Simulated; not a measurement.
ZnF2 (Im-3m) at 2 levels of theory

One geometry, relaxed with PBE; plane waves with PAW potentials, scalar-relativistic. No spin polarisation. Gaps are the least over mesh and band path; pressure is positive in compression.

Space group Im-3m (No. 229). a = 10.687 Å, b = 10.687 Å, c = 10.687 Å, α = 90.00°, β = 90.00°, γ = 90.00°
```
atom  site  symmetry       x       y       z
  Zn   12d     -4m.2  0.2500  0.0000  0.5000
   F   24h      m.m2  0.8526  0.5000  0.1474
```

```tsv
level	cutoff (eV)	k mesh	gap (eV)	pressure (GPa)
PBE	420	4×4×4	4.43	0.0
```

**Question.** What comes out on the same cell with r2SCAN?

**Answer.**
```json
{"level": "r2SCAN", "cutoff (eV)": "500", "k mesh": "4×4×4", "gap (eV)": "5.18", "pressure (GPa)": "-1.4"}
```

The cell was found from a structure generator's guess, not taken from experiment.

Timing: 3 of the runs behind this (inputs of 18 atoms) needed 2.2 to 6.9 min of wall time each, on one thread of Arm Neoverse V2. The hosts were shared, so the times are rough. The program was a development build.
